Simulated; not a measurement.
# Calculated quadrupolar parameters for MoS2 under strain

The cell is a COD entry, relaxed with PBE at fixed cell and then changed (z stretched by 1 %, ions relaxed).

```yaml
crystal:
  lattice:
    - [1.58150, 0.91308, 6.18457]
    - [-1.58150, 0.91308, 6.18457]
    - [0.00000, -1.82616, 6.18457]
  atoms:
    - { symbol: Mo, position: [0.00000, 0.00000, 0.00000] }
    - { symbol: S, position: [0.24906, 0.24906, 0.24906] }
    - { symbol: S, position: [0.41764, 0.41764, 0.41764] }
```

Sites (sets of like atoms) are named by element and the number of their first atom in this list.

Level of theory: DFT, PBE, plane waves and PAW, scalar-relativistic, collinear spin, 420 eV cutoff, Γ-centred 16×16×16 k-points, Fermi–Dirac smearing 0.02 eV. Start moments as typed (μB): 2 on each Mo, none on the rest.

V_zz is the principal component of the electric field gradient with the largest magnitude, η = (V_xx − V_yy)/V_zz and C_Q = eQV_zz/h. Directions are in the Cartesian axes of the cell vectors above, for the atom listed; none is given where the gradient is under 0.02 or η is above 0.95.

**Question.** What field gradients does the calculation give at each kind of site?

**Answer.** 

```
site  first atom     first shell  V_zz (10²¹ V/m²)     η  direction of V_zz (x, y, z)
  Mo           1   6 S at 2.40 Å             -7.38  0.00               0.00 0.00 1.00
  S2           2  3 Mo at 2.40 Å             -5.34  0.00               0.00 0.00 1.00
  S3           3  3 Mo at 2.40 Å             -5.19  0.00               0.00 0.00 1.00
```

An axis of threefold or higher order runs through Mo, S2 and S3, so V_zz lies along it and η is zero.

Without spin–orbit coupling (the program notes it for Mo) the gradients can shift by some per cent, and by up to a factor of two, as the program warns. The start moments die out, and the run ends without spin.

The relaxation (4 steps) took 3.8 min of wall time (3.6 min of CPU time) and 1.2 GiB at its peak, on 1 thread of Intel Xeon Platinum 8488C (Sapphire Rapids) (x86_64; 16 cores open to the job, memory cap 3.0 GiB, no GPU), a shared host with a load of 0.4 a core.
